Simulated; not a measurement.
Level of theory: DFT PBE, scalar-relativistic, plane waves, PAW. All cells share a 420 eV cutoff and Γ-centred k meshes spaced at most about 0.3 Å⁻¹ (about 0.25 or finer for metals, 2π included). No spin polarisation.

These are static total energies at zero pressure.

Question: Which of these relaxed structures of Si₂Sb₂Te is the lowest in energy?
A.

Space group Cmmm (No. 65). a = 6.164 Å, b = 8.279 Å, c = 11.988 Å, α = 90.00°, β = 90.00°, γ = 90.00°
```tsv
atom	site	symmetry	x	y	z
Si	8o	.m.	0.3074	0.0000	0.5989
Sb	8m	..2	0.2500	0.2500	0.7334
Te	4e	..2/m	0.2500	0.2500	0.0000
```

B.

Space group R-3m:H (No. 166). a = 4.069 Å, b = 4.069 Å, c = 25.545 Å, α = 90.00°, β = 90.00°, γ = 120.00°
| atom | site | symmetry | x | y | z |
| --- | --- | --- | --- | --- | --- |
| Si | 6c | 3m | 0.3333 | 0.6667 | 0.2646 |
| Sb | 6c | 3m | 0.0000 | 0.0000 | 0.2104 |
| Te | 3a | -3m | 0.0000 | 0.0000 | 0.0000 |

C.

Space group Imm2 (No. 44). a = 4.113 Å, b = 12.324 Å, c = 6.043 Å, α = 90.00°, β = 90.00°, γ = 90.00°
| atom | site | symmetry | x | y | z |
| --- | --- | --- | --- | --- | --- |
| Si | 4d | m.. | 0.5000 | 0.1683 | 0.5093 |
| Sb | 4d | m.. | 0.5000 | 0.3503 | 0.7370 |
| Te | 2b | mm2 | 0.5000 | 0.0000 | 0.7575 |

Answer: C. The next of these, B, lies 79 meV/atom higher. Counting all near atoms (for each partner element, those within 1.25 times its shortest distance or 1.15 times the sum of covalent radii, where it is the nearest in units of that sum or under 1.3): C has Si 4, Sb 3, Te 2; B has Si 6, Sb 6, Te 6; A has Si 4, Sb 5, Te 4. A holds Si–Si units of three or more atoms (shortest 2.37 Å) (bonds between like non-metal atoms; other contacts aren't counted). All come from invented guesses. The lowest form computed isn't among them: it has space group Cmc2_1 (No. 36), 30.6 Å³/atom and lies 4 meV/atom below the best shown. Even the lowest of the cells shown lies +0.13 eV/atom against the elements.

Spin–orbit coupling, which can matter for Sb and Te, is left out. Cells relaxed within their symmetry can be saddle points. Some candidate types were left out of the draw beforehand, so a known form may be missing.
